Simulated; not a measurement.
**Structure search for TeS₂F₂**

These are results of an electronic-structure code, DFT PBE, scalar-relativistic, plane waves, PAW, not measurements. Settings: cutoff 420 eV, Γ-centred meshes spaced at most about 0.3 Å⁻¹, and about 0.25 Å⁻¹ or finer for metals (2π included), Gaussian smearing. No spin polarisation.

The zero of energy is the elements' standard structures at the same level (F₂ as a molecule); no fitted shifts are applied.

All energies are static (0 K, no zero-point motion). The comparison covers the computed candidates alone. The k mesh leaves some 4 meV/atom of noise in the energy of each metallic cell. No dispersion correction is applied, so the spacing and binding between layers, chains or molecules are poorly described (P6/mmm at 25.7 Å³/atom, P-3m1, I4/mmm at 16.4 Å³/atom, P4/mmm at 16.1 Å³/atom, I4/mmm at 18.2 Å³/atom), and this can change margins and order among such cells. These runs have no spin–orbit coupling, which can matter for Te. Kohn–Sham gaps at this level usually fall short of measured ones. The missing spin–orbit coupling can work the other way here. The reference forms of S and Te are held partly by dispersion forces, which this level lacks.

Invented guesses were relaxed alike, and ends that match in structure were merged. ΔE counts from the first row. Coordination counts F atoms around S and Te (those within 1.25 times the shortest such distance or 1.15 times the sum of covalent radii; the shortest distance is added where it is long for a bond). The ends were matched against large subsets of the Crystallography Open Database and the Materials Project, so a missing match doesn't prove that a structure is unreported.

| # | reached from | type and space group | atoms | Å³/atom | coordination | ΔE (meV/atom) | gap on mesh (eV) | in databases |
| --- | --- | --- | --- | --- | --- | --- | --- | --- |
| 1 | random cell | P6/mmm (No. 191) | 5 | 25.7 | Te 6 from 2.4 Å, S 6 from 3.3 Å | 0 | 0.35 | no match |
| 2 | CaMg2As2 type (P-3m1) | P-3m1 (No. 164) | 5 | 19.3 | Te 6 from 3.0 Å, S 3 from 2.4 Å | 30 | 0.00 | no match |
| 3 | random cell | P6/mmm (No. 191) | 5 | 17.7 | Te 12 from 3.5 Å, S 2 from 2.0 Å | 186 | 0.00 | no match |
| 4 | YNi2Ge2 type (I4/mmm) | I4/mmm (No. 139) | 5 | 16.4 | Te 8 from 3.3 Å, S 4 from 2.5 Å | 322 | 0.00 | no match |
| 5 | random cell | P4/mmm (No. 123) | 5 | 17.4 | Te 2 from 3.1 Å, S 1 | 329 | 0.00 | no match |
| 6 | BaAs2Pd2 type (P4/mmm) | P4/mmm (No. 123) | 5 | 16.1 | Te 8 from 3.3 Å, S 4 from 2.5 Å | 336 | 0.00 | no match |
| 7 | SmP2Pd2 type (I4/mmm) | I4/mmm (No. 139) | 5 | 18.2 | Te 2, S 4 from 2.7 Å | 377 | 0.00 | no match |

The lowest: Space group P6/mmm (No. 191), hexagonal, a = 4.198 Å, c = 8.414 Å. Around Te lie 2 S at 2.20 Å and 6 F at 2.42 Å; S is surrounded by 1 Te at 2.20 Å; F is surrounded by 3 Te at 2.42 Å and 3 F at 2.42 Å. Its energy over the elements is −0.334 eV/atom. Whether it is stable depends on the other phases of the system, which aren't compared here. An observed structure of this formula, if there is one, may be missing.

Space group P6/mmm (No. 191). a = 4.198 Å, b = 4.198 Å, c = 8.414 Å, α = 90.00°, β = 90.00°, γ = 120.00°
```csv
atom,site,symmetry,x,y,z
Te,1a,6/mmm,0.0000,0.0000,0.0000
S,2e,6mm,0.0000,0.0000,0.2614
F,2c,-6m2,0.3333,0.6667,0.0000
```

The second: Space group P-3m1 (No. 164), trigonal, a = 3.934 Å, c = 7.212 Å. Te is surrounded by 6 S at 2.66 Å and 6 F at 3.03 Å; S has 3 F at 2.35 Å and 3 Te at 2.66 Å; F is surrounded by 3 S at 2.35 Å and 3 Te at 3.03 Å (long contacts). The shortest distance is 2.20 Å (Te–S) in the first and 2.35 Å (S–F) in the second. Cells relaxed within their symmetry can be saddle points. Some candidate types were left out of the draw beforehand, so a known form may be missing.
